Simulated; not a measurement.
## Calculated with an electronic-structure code: ScAu$_{2}$, relaxation

Run with:

```bash
dft run input.yaml --threads 1 --pin off --max-ram 2560MiB --backend cpu --events-out ev --progress --plain --runs-dir out
```

The input file (plane waves):

```yaml
crystal:
  lattice:
    - [0.0, 2.960254, 2.960254]
    - [2.960254, 0.0, 2.960254]
    - [2.960254, 2.960254, 0.0]
  atoms:
    - { symbol: Sc, position: [0.0, 0.0, 0.0] }
    - { symbol: Au, position: [0.25, 0.25, 0.25] }
    - { symbol: Au, position: [0.75, 0.75, 0.75] }
  symmetry: { tolerance: 0.0003 }
kpoints:
  mp_grid: { grid: [5, 5, 5], shift: [0, 0, 0] }
magnetization:
  spin_polarized: false
scf:
  occupations: { method: fermi_dirac }
  max_iter: 60
hamiltonian:
  pseudopotentials: { kind: paw }
  xc: r2scan
basis:
  ecutwfc: 500
output:
  forces: true
  stress: true
  eigenvalues: true
relax:
  max_steps: 2
  cell: {}
```

Origin of the cell: a known structure type with other elements, at an estimated volume, so it need not be a known compound.

The smearing width isn't typed, so it takes its default of 0.1 eV.

Output (shortened):

```
The last accepted step is kept in <dir> (removed where the run ends without a failure and the disk answers)
Pseudopotentials: kind: paw
Pseudopotential: Sc, paw, valence charge 11, recommended cutoff 500 eV (meta_gga), Sc.paw
Pseudopotential: Au, paw, valence charge 19, recommended cutoff 500 eV (meta_gga), Au.paw
Functional definition: r2SCAN
  exchange = r2scan_x(k0 = k0, k1 = k1, a1 = a1)
  correlation = r2scan_c
Crystal: 3 atoms, lattice volume = 51.882 Å³
Basis set: ecut = 500 eV, 1363 PW (Γ), exchange–correlation on 128×128×128 points (64 copies of the dense FFT grid, shifted against one another)
Bands: 30, of which v1, the nominal top of the filled ones, is band 25 counted from 1 (24 counted from 0)
Symmetry: 48 space group operations
[… 8 lines left out …]
Initial density: superposition of atomic densities (neutral atoms: chi_scale 0, normalization atom), corrected by the library's trained network
Functional: x = r2scan, c = r2scan; τ floored in thin density (d = 2e-4 eV/Å³)
SCF iter   1: F=—  HF=-28467.884281 eV  Δρ=1.38e-2  dr2=1.42e-1  dr2_τ=7.34e-2
SCF iter   2: F=—  HF=-28467.956011 eV  Δρ=1.22e-2  dr2=7.39e-2  dr2_τ=1.48e-2
SCF iter   3: F=—  HF=-28467.941322 eV  Δρ=2.22e-3  dr2=4.10e-3  dr2_τ=4.02e-4
SCF iter   4: F=—  HF=-28467.941079 eV  Δρ=5.00e-4  dr2=1.25e-4  dr2_τ=1.17e-5
SCF iter   5: F=—  HF=-28467.941099 eV  Δρ=9.99e-5  dr2=3.28e-6  dr2_τ=3.75e-7
SCF iter   6: F=—  HF=-28467.941082 eV  Δρ=1.63e-5  dr2=1.59e-7  dr2_τ=1.29e-8
SCF iter   7: F=-28467.941082 eV  HF=-28467.941082 eV  Δρ=1.73e-6  dr2=6.43e-10  dr2_τ=6.69e-11
relax step   1: F+E_penalty+E_count = -28467.941082 eV  Δ(F+E_penalty+E_count) = +0.000e0 eV  max|allowed force component| = 3.084e-18 eV/Å  Δτ_max = 0.0000 Å  P = +35.901 GPa  Ω = 51.882 Å³ […]
relax step   2: F+E_penalty+E_count = -28468.995749 eV  Δ(F+E_penalty+E_count) = -1.055e0 eV  max|allowed force component| = 3.710e-18 eV/Å  Δτ_max = 0.0000 Å  P = +9.820 GPa  Ω = 59.846 Å³ […]
Error: variable-cell relaxation did not converge after 2 steps: max|allowed force component| = 3.71e-18 eV/Å (threshold 1.0e-2), largest principal stress residual = 9.82e0 GPa on the free part of the cell (threshold 5.0e-2). […]
SCF 2 converged in 10 iterations: F = -28468.995749 eV  dr2 = 1.49e-12
Step failed. What follows is not a result of the run: it is the report of the last solve that finished, which converged after 10 SCF iterations.
Free energy (F): -28468.995749 eV
Harris-Foulkes:  -28468.995749 eV  (|F-HF|=4.00e-11)
Internal energy: -28468.947890 eV  (E = F + TS)
E sigma→0 (E₀):  -28468.971819 eV
Entropy (-TS):   -0.047859 eV (-15.953 meV/atom)
Fermi energy:    15.677668 eV
[… 18 lines left out …]
  atom   1  Sc    -0.000000     0.000000    -0.000000
  atom   2  Au     0.000000    -0.000000    -0.000000
  atom   3  Au     0.000000     0.000000     0.000000
  max |Σ_I F_I| component: 2.60e-18 eV/Å
--- Stress (GPa, compression-positive) ---
        9.745697       0.000000       0.000000
        0.000000       9.745697       0.000000
       -0.000000       0.000000       9.745697
  P = ⅓ Tr σ = 9.7457 GPa (97.457 kbar)
End of that report.
this run last wrote the structure of step 2 to <dir>
```

What is wrong with this input?

It holds too few relaxation steps: `relax.max_steps` typed as 2. The calculation stopped without meeting its thresholds.

Time: 6.3 s on 1 thread of Intel(R) Xeon(R) 6975P-C (Granite Rapids), with other jobs on the host, peak memory 0.49 GiB, from the program's own first density.
